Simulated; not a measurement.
Mg started midway between two neighbours in zincblende GaSb, 65 atoms, charge +2

All numbers come from an electronic-structure code (PAW, plane waves, no spin–orbit coupling) at the single k point (¼, ¼, ¼) without its symmetry partners. The atoms were relaxed with PBEsol in a fixed cell; other functionals are single points on those atoms unless said otherwise. The valence top and gap of the host come from its small cell on a dense mesh, with the band extrema sought between the mesh points, lined up by the mean potential, PBEsol gap 0.00 eV, r²SCAN gap 0.48 eV. The charge correction uses an assumed dielectric constant of 15.7.

Cell: a = 12.227 Å, b = 12.227 Å, c = 12.227 Å, α = 90.00°, β = 90.00°, γ = 90.00°.

Nearest atoms after relaxation, from the placed atom (for vacancies from the middle of the vacant sites): Sb at 2.66 Å, Ga at 2.78 Å, Sb at 2.81 Å, Sb at 2.81 Å, Sb at 2.83 Å.

Chemical potentials μ are those of reference phases of the elements at zero temperature by the same functional (the usual solids, diamond for C, grey Sn, and the molecules H2, N2, O2, F2, Cl2, Br2 and S8).

| functional | E(defect) − E(host) − Σ nμ + q·E_VBM (eV) | monopole (eV) | alignment (eV) | formation energy at E_F = VBM (eV) | moment (μB) | wall time, shared host |
| --- | --- | --- | --- | --- | --- | --- |
| PBEsol | 1.13 | 0.43 | 0.00 | 1.56 | 0 (no spin) | 26 s on NVIDIA H100 (relaxation) |

Q: Estimate the formation energy and moment that r²SCAN gives on these atoms.

A: 2.02 eV at E_F = VBM (1.59 eV before the monopole term 0.43 eV and the alignment 0.00 eV), moment 0 (no spin).

Q: How does the monopole term follow by hand for this cubic cell?

A: q²·α·e²/(4πε₀)/(2εL) with the Madelung constant α = 2.837 and e²/4πε₀ = 14.40 eV·Å: 4 × 2.837 × 14.40 / (2 × 15.7 × 12.227) = 0.43 eV.

r²SCAN one-electron levels near the gap (the ten most localised at most), from the host's valence top, not corrected for the charge's images:

```csv
level (eV),spin,filling,atoms sharing it,element of the atom with most weight
-0.19,both,1.82,57.0,spread
-0.14,both,0.18,56.6,spread
```

The charge may sit partly in a band of the host, at the cell's one k point and not at the band edge; then the formation energy is too high and the charge correction doesn't apply as it stands.

The runs had no spin polarisation though PBEsol leaves holes or close levels at the Fermi level; a state of higher spin may be lower.

All elements are taken at their own reference at once; growth conditions shift these energies, within the limits that competing phases set.

One k point and a cell of this size can leave errors of several tenths of an eV in such numbers.

An isolated Mg interstitial should be a double donor: giving up both 3s electrons leaves a closed-shell Mg²⁺ ion, a full valence band and an empty conduction band. The r²SCAN levels don't clearly show this. Two closely spaced, partly filled states spread over most of the cell suggest holes in host-like valence states rather than an ionised level on Mg.

One possible cause is that Mg has moved towards a Ga site and pushed Ga into an interstitial position. The short Mg–Sb and Mg–Ga distances allow this but don't prove it. Substitutional Mg is an acceptor, and displaced Ga can keep its deep 4s pair, so a total charge of +2 would then empty valence states.

The formation energies of 1.56 eV with PBEsol and 2.02 eV with r²SCAN therefore can't be assigned securely to a simple Mg²⁺ interstitial. With only one charge state computed, they also give no donor transition level.
